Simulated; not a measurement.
BN, BP, BAs: one prototype (honeycomb monolayer), with N, P, As on the same site. Each was relaxed with r2SCAN in a PAW code, and the gaps are read on those cells (d direct, i indirect). No spin polarisation and no zero-point or thermal terms; whether a cell exists isn't addressed.

```json
{"compound": "BN", "a (Å)": "2.500", "gap, PBE (eV)": "4.68 i (K → Γ)", "gap, r2SCAN (eV)": "5.27 i (K → Γ)", "gap, HSE06 (eV)": "5.67 i (K → Γ)"}
{"compound": "BAs", "a (Å)": "3.366", "gap, PBE (eV)": "0.75 d (K)", "gap, r2SCAN (eV)": "0.98 d (K)", "gap, HSE06 (eV)": "1.15 d (K)"}
```

Q: Fill in the row for BP.

A:
```
compound  a (Å)  gap, PBE (eV)  gap, r2SCAN (eV)  gap, HSE06 (eV)
      BP  3.204     0.89 d (K)        1.08 d (K)       1.35 d (K)
```
B has 3 P at 1.85 Å; P has 3 B at 1.85 Å.

The runs are scalar-relativistic, without spin-orbit coupling.

The meshes of the hybrids are coarse, so their gaps aren't converged to the digits shown.

Time and hardware: 15 timed runs behind this (inputs of 2 atoms) needed 2.6 to 68 s of wall time each (median 19 s), on 2 threads of AMD EPYC 7R13 (Zen 3), plus one NVIDIA H100 GPU for 9 of the runs. The hosts were shared, so the times are rough. The program was a development build.
